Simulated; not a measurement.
This In2Se3 structure is the end of a relaxation. The cell was found from a structure generator's guess, not taken from experiment.

The calculation used DFT PBE, scalar-relativistic, plane waves, PAW. Cutoff 420 eV, Γ-centred mesh, Gaussian smearing, no spin polarisation.

```cif
data_structure
_symmetry_space_group_name_H-M 'P 1'
_symmetry_Int_Tables_number 1
_cell_length_a 5.9737
_cell_length_b 5.9737
_cell_length_c 5.9737
_cell_angle_alpha 125.468
_cell_angle_beta 125.468
_cell_angle_gamma 80.764
_cell_volume 136.32
loop_
_atom_site_label
_atom_site_type_symbol
_atom_site_fract_x
_atom_site_fract_y
_atom_site_fract_z
_atom_site_occupancy
In1 In 0.32514 0.32514 0.00000 1
In2 In 0.67486 0.67486 0.00000 1
Se1 Se 0.50000 0.00000 0.50000 1
Se2 Se 0.00000 0.50000 0.50000 1
Se3 Se 0.00000 0.00000 0.00000 1
```

Energies over the elements count from the elements' standard structures at the same level, with no fitted energy shifts.

Q: Find its symmetry and describe it.

A: I4/mmm (No. 139). Conventional cell: a = 5.473 Å, c = 9.101 Å. Around In lie 1 Se at 2.96 Å, 4 Se at 3.17 Å and 1 In at 3.18 Å; around Se on a site of symmetry mmm lie 2 Se at 2.74 Å and 4 In at 3.17 Å; around Se on a site of symmetry 4/mmm lie 4 Se at 2.74 Å and 2 In at 2.96 Å.

Q: How far does it lie from the elements in energy?

A: −0.11 eV/atom. Whether it is stable depends on the other phases of the system, which aren't compared here.

Q: Is it a metal?

A: Yes, bands cross the Fermi level on the 10×10×10 mesh.

The last run used a 10×10×10 mesh for its 5-atom cell and Gaussian smearing of 0.10 eV. The reference form of Se is held partly by dispersion forces, which this level lacks. A structure relaxed within its symmetry needn't be a true minimum.

Wall-clock times with 5 atoms in the input, where recorded: PBE single point, 5.9 s; PBE cell relaxation (2 runs), 65 s to 4.8 min each. They ran on one thread of Intel Xeon Platinum 8488C (Sapphire Rapids). Launch command: `dft run input.yaml --threads 1 --pin off --max-ram 2560MiB --backend cpu --events-out ev --progress --plain --runs-dir out`. The times give a sense of scale, and aren't a controlled comparison. The hosts were shared, and the program was a development build.
